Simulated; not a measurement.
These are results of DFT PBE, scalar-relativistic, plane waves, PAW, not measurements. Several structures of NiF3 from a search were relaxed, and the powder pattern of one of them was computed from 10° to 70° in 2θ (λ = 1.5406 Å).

Cu Kα1 powder pattern (kinematic, no thermal factors).
```tsv
2θ (°)	relative intensity
23.64	84
27.36	100
36.46	14
48.35	68
48.37	22
54.51	44
56.45	12
56.46	24
62.05	4
```

Question: Which structure gives it?
1.

Space group R-3:H (No. 148). a = 4.919 Å, b = 4.919 Å, c = 13.052 Å, α = 90.00°, β = 90.00°, γ = 120.00°
| atom | site | symmetry | x | y | z |
| --- | --- | --- | --- | --- | --- |
| Ni | 3a | -3. | 0.0000 | 0.0000 | 0.0000 |
| Ni | 3b | -3. | 0.3333 | 0.6667 | 0.1667 |
| F | 18f | 1 | 0.3791 | 0.3697 | 0.2516 |

2.

Space group I4/mcm (No. 140). a = 5.143 Å, b = 5.143 Å, c = 7.521 Å, α = 90.00°, β = 90.00°, γ = 90.00°
```tsv
atom	site	symmetry	x	y	z
Ni	4c	4/m..	0.0000	0.0000	0.0000
F	8h	m.2m	0.1830	0.6830	0.0000
F	4a	422	0.0000	0.0000	0.2500
```

3.

Space group I4/mmm (No. 139). a = 3.135 Å, b = 3.135 Å, c = 12.016 Å, α = 90.00°, β = 90.00°, γ = 90.00°
| atom | site | symmetry | x | y | z |
| --- | --- | --- | --- | --- | --- |
| Ni | 2b | 4/mmm | 0.5000 | 0.5000 | 0.0000 |
| F | 2a | 4/mmm | 0.0000 | 0.0000 | 0.0000 |
| F | 4e | 4mm | 0.0000 | 0.0000 | 0.3564 |

4.

Space group P6/mmm (No. 191). a = 3.762 Å, b = 3.762 Å, c = 3.760 Å, α = 90.00°, β = 90.00°, γ = 120.00°
```tsv
atom	site	symmetry	x	y	z
Ni	1a	6/mmm	0.0000	0.0000	0.0000
F	1b	6/mmm	0.0000	0.0000	0.5000
F	2c	-6m2	0.3333	0.6667	0.0000
```

Answer: 4. Its strongest line, at 2θ = 27.36°, has d = λ/(2 sin θ) = 3.258 Å and is the (1 0 0) reflection of the conventional P6/mmm cell with a = 3.762 Å, c = 3.760 Å. The others have their strongest lines at 14.7° (I4/mmm); 24.5° (I4/mcm); 24.9° (R-3). In energy it lies 393 meV/atom above the lowest of those shown.

These are computed cells and needn't be stable.

Timing: 4 of the runs behind this (PBE cell relaxation; inputs of 4 to 8 atoms) took 3.4 to 29 min of wall time each, on 1 to 4 threads of Intel Xeon at 2.7 GHz. Launch command of the longest: `dft run input.yaml --threads 1 --pin off --max-ram 2560MiB --backend cpu --events-out ev --progress --plain --runs-dir out`. The hosts were shared, and the program was a development build.
